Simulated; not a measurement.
Relaxed sheet of GdP:

```
CELL_PARAMETERS angstrom
4.60683 0.00000 0.00000
-2.30342 3.98963 0.00000
0.00000 0.00000 28.00000
ATOMIC_POSITIONS crystal
Gd 0.33333 0.66667 0.49999
P 0.66667 0.33333 0.50001
```

Method: DFT PBE+U+D3(BJ), scalar-relativistic, plane waves, PAW. Cutoff 420 eV; k points 9×9×1 on the computed 2-atom cell (Γ-centred); Gaussian smearing, width 0.02 eV; U_eff Gd 6.00 eV on the f shells (Löwdin-orthogonalised atomic orbitals); collinear spin with starting moments 7.7 0.0 μB. No periodic images along c.

Atoms relax at each strain; gaps are the least on the k mesh and, where one was run, the band path; stress is positive in compression. Unstrained, the thickness is 0.001 Å; its gap was read on the k mesh alone and doesn't compare with the rows, so it is left out.

Problem. How does it respond to biaxial strain?

Solution. 
```tsv
strain (%)	ΔE (meV/cell)	σxx (N/m)	σyy (N/m)	gap	thickness (Å)
-4	77.1	1.45	1.45	0.92 eV	0.545
-2	24.9	0.91	0.91	1.15 eV	0.335
+2	34.8	-1.44	-1.44	1.36 eV	0.001
+4	131.0	-2.59	-2.59	1.37 eV	0.001
+7	369.2	-3.89	-3.89	1.33 eV	0.001
```

The state reached may not be the lowest one. Spin-orbit coupling is left out, which matters for the bands of heavy elements. The sheet is a generated trial structure of the honeycomb type, which may not exist.

Wall-clock times with 2 atoms in the input, where recorded: PBE+U+D3(BJ) single point, 6.7 s; PBE+U+D3(BJ) relaxation (5 runs), 22 to 92 s each; PBE+U+D3(BJ) cell relaxation, 48 s. They ran on 4 threads of Arm Neoverse V2. The times give a sense of scale, and aren't a controlled comparison. The hosts were shared with other jobs. The program was a development build.
